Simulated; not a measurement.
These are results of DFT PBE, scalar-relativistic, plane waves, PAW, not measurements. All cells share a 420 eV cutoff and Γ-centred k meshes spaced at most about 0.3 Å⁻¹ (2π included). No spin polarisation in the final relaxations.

Temperature and zero-point effects are left out.

Compare these two cells of Mg2ZnS3, each relaxed at this level.

A.

Space group P-3m1 (No. 164). a = 3.673 Å, b = 3.673 Å, c = 8.977 Å, α = 90.00°, β = 90.00°, γ = 120.00°
```
atom  site  symmetry       x       y       z
  Mg    2d       3m.  0.6667  0.3333  0.3314
  Zn    1a      -3m.  0.0000  0.0000  0.0000
   S    2d       3m.  0.3333  0.6667  0.1610
   S    1b      -3m.  0.0000  0.0000  0.5000
```

B.

Space group I4/mmm (No. 139). a = 3.671 Å, b = 3.671 Å, c = 15.576 Å, α = 90.00°, β = 90.00°, γ = 90.00°
```json
{"atom": "Mg", "site": "4e", "symmetry": "4mm", "x": "0.5000", "y": "0.5000", "z": "0.1653"}
{"atom": "Zn", "site": "2a", "symmetry": "4/mmm", "x": "0.0000", "y": "0.0000", "z": "0.0000"}
{"atom": "S", "site": "4e", "symmetry": "4mm", "x": "0.0000", "y": "0.0000", "z": "0.1648"}
{"atom": "S", "site": "2b", "symmetry": "4/mmm", "x": "0.5000", "y": "0.5000", "z": "0.0000"}
```

Task: Which placement of the atoms is lower in energy, and by how much?

Result: B is lower, by 3 meV/atom. The two share one framework of sites and differ in which element sits where. A has Mg and Zn ordered on rock salt sites, space group P-3m1 (No. 164), 17.5 Å³/atom and a gap of 1.57 eV on its mesh; B has Mg and Zn ordered on rock salt sites, space group I4/mmm (No. 139), 17.5 Å³/atom and a gap of 1.27 eV. Counting S atoms around Mg and Zn (those within 1.25 times the shortest such distance or 1.15 times the sum of covalent radii), A and B both have Mg 6, Zn 6. In A, Mg has 6 S at 2.61 Å; Zn has 6 S at 2.57 Å; S on a site of symmetry 3m is surrounded by 3 Zn at 2.57 Å and 3 Mg at 2.61 Å; 1 more site not described. In B, Mg has 6 S at 2.58–2.65 Å; Zn is surrounded by 6 S at 2.57–2.60 Å; around S on a site of symmetry 4mm lie 1 Zn at 2.57 Å and 5 Mg at 2.60–2.65 Å; 1 more site not described. Both come from invented guesses.

Kohn–Sham gaps at this level usually fall short of measured ones. Cells relaxed within their symmetry can be saddle points.

Of two of the runs behind this (PBE cell relaxation; inputs of 6 atoms), the shorter took 39 s of wall time and the longer 51 s, on one thread of Arm Neoverse V1. Launch command: `dft run input.yaml --threads 1 --pin off --max-ram 2560MiB --backend cpu --events-out ev --progress --plain --runs-dir out`. The hosts were shared, and the program was a development build.
